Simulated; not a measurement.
## Ti3C: a bulk modulus from differences

The cell was found from a proposed guess, not taken from experiment.

All numbers below come from DFT PBE, scalar-relativistic, plane waves, PAW. The final run on the 4-atom cell used 420 eV, a Γ-centred 12×12×6 mesh, 0.10 eV smearing and no spin polarisation.

```
Ti C
1.0
     3.04394    0.00000    0.00000
    -1.52197    2.63613    0.00000
     0.00000    0.00000    7.17916
Ti C
3 1
Cartesian
  0.0000 1.7574 1.1678
  1.5220 0.8787 6.0114
  0.0000 0.0000 3.5896
  0.0000 0.0000 0.0000
```

The cell was set to several volumes, with shape and atoms relaxed at each where symmetry leaves them free. Pressure is positive in compression, and energies count from the lowest row. No row has a gap on its mesh.

| row | V (Å³/atom) | P (GPa) | ΔE (meV/atom) |
| --- | --- | --- | --- |
| 1 | 12.674 | 21.27 | 103.9 |
| 2 | 13.106 | ? | ? |
| 3 | 13.538 | 9.19 | 23.4 |
| 4 | 13.970 | 4.26 | 5.5 |
| 5 | 14.402 | 0.00 | 0.0 |
| 6 | 14.834 | -3.66 | 5.1 |
| 7 | 15.266 | -6.75 | 19.4 |
| 8 | 15.842 | -10.15 | 50.1 |

**Question.** Find B = −V·ΔP/ΔV from rows 4 and 6 and from rows 1 and 3, and from the two its slope B′ and its value B0 at zero pressure.

**Answer.** Rows 4 and 6 give −(13.970 + 14.834)/2 × (-3.66 − (4.26))/(14.834 − 13.970) = 132.0 GPa at a mean pressure of 0.30 GPa. Rows 1 and 3 give −(12.674 + 13.538)/2 × (9.19 − (21.27))/(13.538 − 12.674) = 183.2 GPa at a mean pressure of 15.23 GPa. So B′ = (183.2 − 132.0)/(15.23 − (0.30)) = 3.43 and B0 = 132.0 − 3.43 × (0.30) = 131.0 GPa. A third-order Birch–Murnaghan fit to all the energies gives B0 = 130.3 GPa and B′ = 3.9.

**Question.** Estimate the pressure and energy of row 2.

**Answer.** From row 5, V0 = 14.402 × (1 + (0.00)/131.0) = 14.402 Å³/atom. Murnaghan's form P = (B0/B′)·[(V0/V)^B′ − 1] gives (131.0/3.43) × [(14.402/13.106)^3.43 − 1] = 14.58 GPa; the computed pressure is 14.84 GPa, so the estimate is off by -0.26 GPa. The work of compression from row 3, with the mean of the two pressures, gives ΔE = 23.4 + (14.58 + 9.19)/2 × (13.538 − 13.106)/160.2 × 1000 = 55.4 meV/atom (1 eV/Å³ = 160.2 GPa); the computed value is 55.5 meV/atom.

All volumes keep the k mesh of the relaxed cell. A later test with randomly moved atoms came back to the same energy, though modes that don't fit the test's cell weren't probed.

Wall-clock times with 4 atoms in the input, where recorded: PBE cell relaxation (2 runs), 8 to 26 s each; PBE fixed-volume relaxation (7 runs), 32 to 50 s each. They ran on one thread of Intel Xeon at 2.7 GHz. Launch command: `dft run input.yaml --threads 1 --pin off --max-ram 2560MiB --backend cpu --events-out ev --progress --plain --runs-dir out`. Each time covers all that its run computed. The hosts were shared with other jobs. The program was a development build.
